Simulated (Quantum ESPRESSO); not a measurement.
Runs of Quantum ESPRESSO 7.5 on VAs. The structure is cubic, space group Pm-3m (No. 221). Conventional cell: a = 3.068 Å, b = 3.068 Å, c = 3.068 Å, α = 90.00°, β = 90.00°, γ = 90.00°. V (site symmetry m-3m) has 8 As at 2.66 Å as nearest neighbours. Around As (site symmetry m-3m) lie 8 V at 2.66 Å. The cell was built by a generator and needn't be a form met in nature.

```tsv
task	level	potentials or basis	cell	cutoff (eV)	form of the LDA correlation	gap on the mesh (eV)	pressure (GPa)	moment (μB)
single point	PBE	SSSP 1.3 efficiency PBE	atoms moved at random, drawn with an rms of 0.05 Å	748	-	none	0.9	0.00
band structure	LDA	PseudoDojo 0.4.1 SR LDA standard	as given	1143	PW92	none	-10.2	0.00
single point	PBE	SSSP 1.3 efficiency PBE	as given	748	-	none	0.8	0.00
band structure	LDA	GBRV 1.5 LDA	as given	612	PZ81	none	(b)	0.00
band structure	LDA	JTH 2.0 LDA	as given	490	PW92	none	(a)	0.00
band structure	LDA	PseudoDojo 0.4.1 SR LDA stringent	as given	1361	PW92	none	-10.4	0.00
```

Alike in all rows: spin collinear, ferromagnetic start; k mesh 9 × 9 × 9; smearing fermi-dirac 0.05 eV.

Question: Fill in the values left out.

Answer: (a) -9.8; (b) -9.3.

Caveats: some levels on the path didn't converge (some runs); the cutoff is low for these files, which shifts pressure and relaxed volume (some runs).

A k mesh can miss the band edges, and the runs leave out spin-orbit coupling on As.

A gap of «none» marks a metal or a gap under the smearing width.

The runs don't all hold the same shells in valence.

Wall-clock times with 2 atoms in the input: LDA band structure (4 runs), 68 s to 4.2 min each; PBE single point (2 runs), 56 s to 7.4 min each. They ran on one thread of Arm Neoverse V1. Launch command of the longest: `OMP_NUM_THREADS=1 pw.x -in pw.in > pw.out`. The times give a sense of scale, and aren't a controlled comparison. The hosts were shared, so the times are rough.
